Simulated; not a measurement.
What DFT gives for La3Tl2Ni3

```yaml
crystal:
  lattice:
    - [7.79953, 0.00090, -0.01905]
    - [-3.89899, 6.65060, 0.02462]
    - [-0.00974, 0.00891, 3.96674]
  atoms:
    - { symbol: La, position: [0.58839, 0.01546, 0.54684] }
    - { symbol: La, position: [0.40186, 0.39978, 0.54346] }
    - { symbol: La, position: [0.00766, 0.59905, 0.55602] }
    - { symbol: Ni, position: [0.01895, 0.04451, 0.50701] }
    - { symbol: Tl, position: [0.26832, 0.01704, 0.99430] }
    - { symbol: Tl, position: [0.74293, 0.74999, 0.01849] }
    - { symbol: Ni, position: [0.33496, 0.65358, 0.99452] }
    - { symbol: Ni, position: [0.68185, 0.34300, 0.96311] }
```

Level: a composed functional ({exchange: {slater: 0.78, rpw86: 0.22}, correlation: vwn5}), no spin polarisation; 420 eV; 3×3×5 (shifted by 0.5, 0, 0.5 steps) mesh; fermi-dirac occupations (width 0.0896 eV); the program, fixed geometry.

**Forces.** The largest is on Tl5: 1.39 eV/Å, components (-1.02, -0.54, 0.77). It makes 83° with the line to a nearest neighbour, Ni4 at 2.82 Å.
**At the Fermi level.** It is a metal, with about 6.2 states/eV a cell as the mean within 0.25 eV of the Fermi level, mostly La d (38 %), Ni d (21 %) and Tl p (19 %).
**Charges.** Bader charges in e: La +1.18, Tl -0.60 to -0.51, Ni -0.98 to -0.49. In the mean La gives up most and Ni takes most.
**Stress.** The pressure is -3.1 GPa (compression positive), so with the atoms held at these fractions the cell would first shrink; the forces are large, so a full relaxation may end otherwise. The principal stresses -4.0, -3.0, -2.3 GPa differ, so its shape would change too.
**Contacts.** La–Ni at 2.80 Å: least valence density 0.29 e/Å³ and ELF 0.24 there. Ni–Tl at 2.82 Å: least valence density 0.25 e/Å³ and ELF 0.26 there. La–Tl at 3.08 Å: least valence density 0.22 e/Å³ and ELF 0.17 there. Both are smooth PAW fields, read partly inside the augmentation spheres.

Origin: a cell with a point defect, so it need not be a known compound. Caveats: no spin polarisation, so a magnetic state may lie lower; the k mesh is coarse if the cell is a metal; forces of this functional can be a tenth off on these datasets; f levels without a U or exact exchange are poorly placed.

Timing: the run behind this (8 atoms in its input) took 2.1 min (wall time) on one thread (processor not recorded). The program was a development build.
